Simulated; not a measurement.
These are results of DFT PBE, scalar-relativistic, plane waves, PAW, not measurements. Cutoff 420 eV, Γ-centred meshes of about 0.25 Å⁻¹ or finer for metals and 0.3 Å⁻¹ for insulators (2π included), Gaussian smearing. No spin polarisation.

Temperature and zero-point effects are left out.

Compare these two cells of ZrHgSb3S3, each relaxed at this level.

A.

```yaml
crystal:
  lattice:
    - [-2.74435, 3.07264, 5.98501]
    - [2.74435, -3.07264, 5.98501]
    - [2.74435, 3.07264, -5.98501]
  atoms:
    - { symbol: Zr, position: [0.00000, 0.50000, 0.50000] }
    - { symbol: Hg, position: [0.50000, 0.00000, 0.50000] }
    - { symbol: Sb, position: [0.75614, 0.75614, 0.00000] }
    - { symbol: Sb, position: [0.24386, 0.24386, 0.00000] }
    - { symbol: Sb, position: [0.50000, 0.50000, 0.00000] }
    - { symbol: S, position: [0.21751, 0.71751, 0.50000] }
    - { symbol: S, position: [0.78249, 0.28249, 0.50000] }
    - { symbol: S, position: [0.00000, 0.00000, 0.00000] }
```

B.

```yaml
crystal:
  lattice:
    - [3.09957, -6.37560, 0.00000]
    - [3.09957, 6.37560, 0.00000]
    - [-2.22439, 0.00000, 5.06613]
  atoms:
    - { symbol: Zr, position: [0.00000, 0.00000, 0.00000] }
    - { symbol: Hg, position: [0.50000, 0.50000, 0.50000] }
    - { symbol: Sb, position: [0.00000, 0.50000, 0.50000] }
    - { symbol: Sb, position: [0.50000, 0.00000, 0.50000] }
    - { symbol: Sb, position: [0.50000, 0.50000, 0.00000] }
    - { symbol: S, position: [0.19340, 0.80659, 0.00000] }
    - { symbol: S, position: [0.80659, 0.19340, 0.00000] }
    - { symbol: S, position: [0.00000, 0.00000, 0.50000] }
```

Question: Which would you expect to be lower, and how large is the difference?

Answer: A is lower, by 103 meV/atom. A has space group Immm (No. 71), 25.2 Å³/atom and no gap on its mesh; B has space group C2/m (No. 12), 25.0 Å³/atom and no gap. The shortest distance is 2.60 Å (Zr–S) in A and 2.47 Å (Zr–S) in B. In A, Zr is surrounded by 4 S at 2.60–2.74 Å and 2 Sb at 3.07 Å; around Hg lie 2 Sb at 2.74 Å, 2 S at 3.07 Å and 2 S at 3.38 Å; around Sb on a site of symmetry mm2 lie 3 S at 2.76–2.92 Å, 1 Sb at 3.07 Å and 2 S at 3.11 Å; S on a site of symmetry mm2 is surrounded by 1 Zr at 2.60 Å, 2 Sb at 2.76 Å, 2 Sb at 3.11 Å and 1 Hg at 3.38 Å; 2 more sites not described. In B, Zr has 2 S at 2.47 Å, 2 S at 2.77 Å, 2 Sb at 3.10 Å and 2 Hg at 3.22 Å; Hg has 2 Sb at 2.77 Å, 2 S at 3.10 Å, 2 Zr at 3.22 Å and 4 Sb at 3.54 Å; Sb on a site of symmetry -1 has 2 S at 2.67 Å, 2 Sb at 3.10 Å, 2 Hg at 3.54 Å, 2 S at 3.54 Å and 2 S at 3.74 Å; S on a site of symmetry 2 is surrounded by 1 Zr at 2.47 Å and 2 Sb at 2.67 Å; 2 more sites not described. Both come from trial cells of a structure search, whose lowest cell (R3m, 48.8 Å³/atom) lies 17 meV/atom below the lower of the two.

These runs have no spin–orbit coupling, which can matter for Hg and Sb. In Immm, C2/m an odd number of electrons in the primitive cell allows no gap without spin; a larger cell or a magnetic state could open one. Trial moments fell under 0.15 μB along the way in Immm and C2/m; another start might hold them. Cells relaxed within their symmetry can be saddle points. Some types were kept out of the candidates beforehand, so the set may lack a known form.

Wall-clock times with 8 atoms in the input, where recorded: PBE single point (2 runs), 56 to 71 s each; PBE cell relaxation (3 runs), 4.6 to 11 min each. They ran on one thread of Arm Neoverse V1. Launch command: `dft run input.yaml --threads 1 --pin off --max-ram 2560MiB --backend cpu --events-out ev --progress --plain --runs-dir out`. Each time covers all that its run computed. The hosts were shared, so the times are rough. The program was a development build.
